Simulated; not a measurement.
The calculation used DFT PBE, scalar-relativistic, plane waves, PAW. All cells share a 420 eV cutoff and Γ-centred k meshes spaced at most about 0.3 Å⁻¹ (about 0.25 or finer for metals, 2π included). No spin polarisation.

Temperature and zero-point effects are left out.

Two relaxed structures of Sc4As3:

A.

```cif
data_structure
_symmetry_space_group_name_H-M 'I-43d'
_symmetry_Int_Tables_number 220
_cell_length_a 8.1782
_cell_length_b 8.1782
_cell_length_c 8.1782
_cell_angle_alpha 90.000
_cell_angle_beta 90.000
_cell_angle_gamma 90.000
_cell_volume 546.98
loop_
_atom_site_label
_atom_site_type_symbol
_atom_site_symmetry_multiplicity
_atom_site_Wyckoff_symbol
_atom_site_fract_x
_atom_site_fract_y
_atom_site_fract_z
_atom_site_occupancy
Sc1 Sc 16 c 0.93021 0.43021 0.06979 1
As1 As 12 a 0.25000 0.37500 0.00000 1
```

B.

```cif
data_structure
_symmetry_space_group_name_H-M 'Cmmm'
_symmetry_Int_Tables_number 65
_cell_length_a 7.6081
_cell_length_b 10.7642
_cell_length_c 3.8411
_cell_angle_alpha 90.000
_cell_angle_beta 90.000
_cell_angle_gamma 90.000
_cell_volume 314.57
loop_
_atom_site_label
_atom_site_type_symbol
_atom_site_symmetry_multiplicity
_atom_site_Wyckoff_symbol
_atom_site_fract_x
_atom_site_fract_y
_atom_site_fract_z
_atom_site_occupancy
Sc1 Sc 4 h 0.24877 0.00000 0.50000 1
Sc2 Sc 4 i 0.50000 0.74879 0.00000 1
As1 As 4 f 0.25000 0.75000 0.50000 1
As2 As 2 a 0.00000 0.00000 0.00000 1
```

Problem. Which is lower in energy, and by how much?

Solution. A is lower, by 89 meV/atom. A has space group I-43d (No. 220), 19.5 Å³/atom and no gap on its mesh; B has space group Cmmm (No. 65), 22.5 Å³/atom and no gap. Counting As atoms around Sc (those within 1.25 times the shortest such distance or 1.15 times the sum of covalent radii; a slash parts the counts of unlike sites), A has Sc 6 and B has Sc 4/5. The denser one is the lower, and pressure would at first widen the difference. Both come from invented guesses.

Cells relaxed within their symmetry can be saddle points.
